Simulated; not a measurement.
Input

```yaml
crystal:
  lattice:
    - [14.0, 0.0, 0.0]
    - [0.0, 14.4, 0.0]
    - [0.0, 0.0, 14.8]
  atoms:
    - { symbol: Zr, position: [0.5, 0.5, 0.5], spin: 2.0 }
  symmetry: { detect: false, time_reversal: true }
hamiltonian:
  xc: rpbe
  pseudopotentials:
    kind: paw
    paw:
      Zr: "pseudopotentials/Zr.paw"
basis:
  ecutwfc: 420
  fft_grid_basis: typed
kpoints:
  mp_grid: { grid: [1, 1, 1], shift: [0, 0, 0] }
magnetization:
  spin_polarized: true
scf:
  occupations: { method: fermi_dirac, width: 0.01 }
```

Terminal output

```
Engine: dft, aarch64-unknown-linux-gnu
Pseudopotentials: kind: paw
Pseudopotential: Zr, paw, valence charge 12, recommended cutoff 420 eV (normal) 
Functional definition: RPBE
  parameter kappa = 0.804
  parameter beta = 0.06672455060314922
  exchange = rpbe_x(kappa = kappa, mu = beta*pi^2/3)
  correlation = pbe_c(beta = beta)
Crystal: 1 atoms, lattice volume = 2983.680 Å³
Basis set: ecut = 420 eV, 58327 PW (Γ)
Bands: 11, of which v1, the nominal top of the filled ones, is band 6 counted from 1 (5 counted from 0)
Symmetry: 1 space group operations
k-points: 1
Non-local potential: Zr, projectors of the file, l = 0: 3, l = 1: 2, l = 2: 2, l = 3: 2
PAW form: soft (Blöchl's): semilocal exchange-correlation on the pseudo side does not see the compensation charge
PAW frozen core: Zr, regenerated for the run's functional, and the local potential with it (the file was generated under x = pbe(κ = 0.804, μ = 0.2195149727645171), c = pbe(β = 0.06672455060314922))
PAW one-centre angular grid: Zr, 590 points (default); XC on 64 Gauss nodes
Initial density: superposition of atomic densities (neutral atoms: chi_scale 0, normalization atom)
Starting moments: Σ|m| = 2 μB on 1 of 1 site
Initial wavefunctions: pseudopotential atomic-orbital guess
Functional: x = rpbe, c = pbe(β = 0.06672455060314922)
iter 1 solved again at ethr=2.35e-4 eV; its pass at ethr=3.10e-3 eV (dr2=2.82e-2 eV) is discarded
SCF iter   1: F=—  HF=-4184.405952 eV  |F-HF|=—  |Δ(HF+E_count)|=         —  Δρ=7.73e-4 (↑7.73e-4 ↓3.87e-4)  dr2=2.83e-2  dr2_m=6.83e-3  M=2.247 μB ∫|m|=2.249 μB  β_m=0.30  ethr=2.35e-4  ⟨swp⟩=1.5  Hψ=189  notcnv=0
Mixer restart at iter 1: flushing history
SCF iter   2: F=—  HF=-4184.415216 eV  |F-HF|=—  |Δ(HF+E_count)|=   9.26e-3  Δρ=6.82e-4 (↑6.82e-4 ↓3.47e-4)  dr2=2.15e-2  dr2_m=5.41e-3  M=2.326 μB ∫|m|=2.328 μB  β_m=0.36  ethr=2.35e-4  ⟨swp⟩=2.0  Hψ=34  notcnv=0
SCF iter   3: F=—  HF=-4185.007008 eV  |F-HF|=—  |Δ(HF+E_count)|=         —  Δρ=4.95e-3 (↑4.95e-3 ↓3.62e-5)  dr2=2.61e-1  dr2_m=1.67e-1  M=2.405 μB ∫|m|=2.411 μB  β_m=1.00  ethr=1.79e-4  ⟨swp⟩=4.5  Hψ=61  notcnv=0  κ⁻¹=1.0e0(r=1)
SCF iter   4: F=—  HF=-4184.828337 eV  |F-HF|=—  |Δ(HF+E_count)|=   1.79e-1  Δρ=7.40e-4 (↑7.40e-4 ↓2.67e-4)  dr2=7.18e-3  dr2_m=5.88e-3  M=2.177 μB ∫|m|=2.195 μB  β_m=0.65  ethr=4.17e-4  ⟨swp⟩=5.0  Hψ=72  notcnv=0
SCF iter   5: F=—  HF=-4184.852922 eV  |F-HF|=—  |Δ(HF+E_count)|=   2.46e-2  Δρ=7.23e-4 (↑7.23e-4 ↓1.48e-4)  dr2=4.70e-3  dr2_m=4.48e-3  M=2.001 μB ∫|m|=2.038 μB  β_m=0.82  ethr=5.98e-5  ⟨swp⟩=6.0  Hψ=58  notcnv=0
SCF iter   6: F=—  HF=-4184.864100 eV  |F-HF|=—  |Δ(HF+E_count)|=   1.12e-2  Δρ=2.47e-4 (↑2.47e-4 ↓1.01e-4)  dr2=7.47e-4  dr2_m=6.50e-4  M=2.000 μB ∫|m|=2.041 μB  β_m=0.91  ethr=3.91e-5  ⟨swp⟩=2.5  Hψ=50  notcnv=0  defer=1
...
SCF iter   2: F=—  HF=-4185.060326 eV  |F-HF|=—  |Δ(HF+E_count)|=   4.16e-2  Δρ=1.53e-3 (↑1.53e-3 ↓4.77e-4)  dr2=2.00e-1  dr2_m=1.06e-2  M=4.000 μB ∫|m|=4.002 μB  ethr=8.33e-6  ⟨swp⟩=7.0  Hψ=317  notcnv=0
SCF iter   3: F=—  HF=-4184.986157 eV  |F-HF|=—  |Δ(HF+E_count)|=   7.42e-2  Δρ=4.81e-5 (↑4.81e-5 ↓1.71e-5)  dr2=4.34e-5  dr2_m=2.26e-5  M=4.000 μB ∫|m|=4.002 μB  ethr=8.33e-6  ⟨swp⟩=6.5  Hψ=194  notcnv=0
SCF iter   4: F=—  HF=-4184.986213 eV  |F-HF|=—  |Δ(HF+E_count)|=   5.58e-5  Δρ=3.05e-6 (↑2.71e-6 ↓3.05e-6)  dr2=3.40e-7  dr2_m=1.13e-7  M=4.000 μB ∫|m|=4.002 μB  ethr=3.62e-7  ⟨swp⟩=4.0  Hψ=119  notcnv=0
SCF iter   5: F=-4184.986213 eV  HF=-4184.986213 eV  |F-HF|=6.88e-9  |Δ(HF+E_count)|=   4.60e-7  Δρ=6.15e-7 (↑6.15e-7 ↓2.57e-7)  dr2=1.37e-8  dr2_m=2.22e-9  M=4.000 μB ∫|m|=4.002 μB  ethr=8.33e-10  ⟨swp⟩=1.5  Hψ=74  notcnv=0
SCF iter   6: F=-4184.986213 eV  HF=-4184.986213 eV  |F-HF|=7.29e-9  |Δ(HF+E_count)|=  9.00e-11  Δρ=6.22e-7 (↑6.22e-7 ↓2.57e-7)  dr2=1.43e-8  dr2_m=2.28e-9  M=4.000 μB ∫|m|=4.002 μB  ethr=1.14e-10  ⟨swp⟩=1.0  Hψ=72  notcnv=0
SCF 2 converged in 6 iterations: F = -4184.986213 eV  dr2 = 1.43e-8
Following a flipped spin beside the converged state, stage 2: an SCF sets out from the point that it leads to. Its free energy F lies at F - F(close) = +1.736e-1 eV
SCF iter   1: F=—  HF=-4185.026284 eV  |F-HF|=—  |Δ(HF+E_count)|=         —  Δρ=1.70e-3 (↑1.70e-3 ↓2.88e-4)  dr2=1.53e-1  dr2_m=1.65e-2  M=4.000 μB ∫|m|=4.002 μB  ethr=8.33e-6  ⟨swp⟩=5.0  Hψ=311  notcnv=0
spin=Collinear: Resta preconditioning applied to the charge; magnetization (m = ρ↑ − ρ↓) channel mixes plain (no charge-response kernel on spin).
SCF iter   2: F=—  HF=-4185.074267 eV  |F-HF|=—  |Δ(HF+E_count)|=   4.80e-2  Δρ=1.67e-3 (↑1.67e-3 ↓5.58e-4)  dr2=2.38e-1  dr2_m=1.21e-2  M=4.000 μB ∫|m|=4.002 μB  ethr=8.33e-6  ⟨swp⟩=7.0  Hψ=326  notcnv=0
SCF iter   3: F=—  HF=-4184.986162 eV  |F-HF|=—  |Δ(HF+E_count)|=   8.81e-2  Δρ=4.11e-5 (↑4.11e-5 ↓3.62e-5)  dr2=4.08e-5  dr2_m=2.38e-5  M=4.000 μB ∫|m|=4.002 μB  ethr=8.33e-6  ⟨swp⟩=7.5  Hψ=210  notcnv=0
SCF iter   4: F=—  HF=-4184.986234 eV  |F-HF|=—  |Δ(HF+E_count)|=   7.21e-5  Δρ=3.23e-6 (↑3.23e-6 ↓2.30e-6)  dr2=4.08e-7  dr2_m=5.49e-8  M=4.000 μB ∫|m|=4.002 μB  ethr=3.40e-7  ⟨swp⟩=4.5  Hψ=127  notcnv=0
SCF iter   5: F=-4184.986234 eV  HF=-4184.986234 eV  |F-HF|=4.27e-9  |Δ(HF+E_count)|=   1.91e-8  Δρ=5.55e-7 (↑5.55e-7 ↓2.18e-7)  dr2=1.10e-8  dr2_m=2.80e-9  M=4.000 μB ∫|m|=4.002 μB  ethr=8.33e-10  ⟨swp⟩=1.5  Hψ=72  notcnv=0
SCF iter   6: F=-4184.986234 eV  HF=-4184.986234 eV  |F-HF|=3.89e-9  |Δ(HF+E_count)|=  3.87e-10  Δρ=5.64e-7 (↑5.64e-7 ↓2.17e-7)  dr2=1.17e-8  dr2_m=2.91e-9  M=4.000 μB ∫|m|=4.002 μB  ethr=9.15e-11  ⟨swp⟩=1.0  Hψ=84  notcnv=0
SCF 3 converged in 6 iterations: F = -4184.986234 eV  dr2 = 1.17e-8
at 6 of the mixer's solves, the last at iteration 16, it left a direction of its history that read negative out of its fit and stepped the other way along it
SCF converged after 25 iterations
Magnetization: 2.0000 μB (7.0000 up, 5.0000 down)
Absolute magnetization: 2.7287 μB (∫|ρ↑−ρ↓|, with the PAW one-centre terms)
Spin contamination: 0.5746 ħ² per cell (⟨S²⟩ above its minimum at these occupations)
Per-site moments (μB) at R_I (Å): [(2.0000149166492855, 5.775)]
Free energy (F): -4185.002343 eV
Harris-Foulkes:  -4185.002343 eV  (|F-HF|=3.53e-10)
Internal energy: -4185.002343 eV  (E = F + TS)
E sigma→0 (E₀):  -4185.002343 eV
Fermi energy:    -3.223909 eV
--- Per-component energies (eV) ---
  E_band       = -309.365523
  E_kinetic    = 326.864558
  E_local      = -2090.644101  (includes V_loc(G=0)·N_el)
  E_nonlocal   = 84.051539
  E_hartree    = 817.461693
  E_xc         = -156.819608
  E_vxc        = -183.477054  (∫ρ·V_xc dr)
  E_paw        = -2961.666149  (= ΣΔE_a)
  E_vpaw       = -81.083795  (= ΣTr[D̂ρ^β])
  E_aug_tail   = 0.000026  (compensation charges beyond the density's cutoff)
  E_ewald      = -204.172675
  E_core_change = -0.077627  (= ΣΔE_core)
  E_smearing   = -0.000000  (= −TS)
  E_closure    = -0.000000  (closes the sum)
  Σ components = -4185.002343   (vs F -4185.002343, Δ=0.00e0)
--- Band table (eV) ---
  k-point 0 ↑: bands = ["-53.6429", "-31.7201", "-31.7201", "-31.7015", "-4.2312", "-3.6406", "-3.6406", "-2.8073", "-2.8072", "-2.6225", "-1.3562"]
  k-point 0 ↓: bands = ["-52.8740", "-31.2552", "-30.5785", "-30.5785", "-3.7823", "-2.4241", "-2.3297", "-2.3297", "-1.5583", "-1.5578", "-1.3019"]
```

Cost: the run behind this took 2.1 min on 2 threads (processor not recorded). The program was a development build.
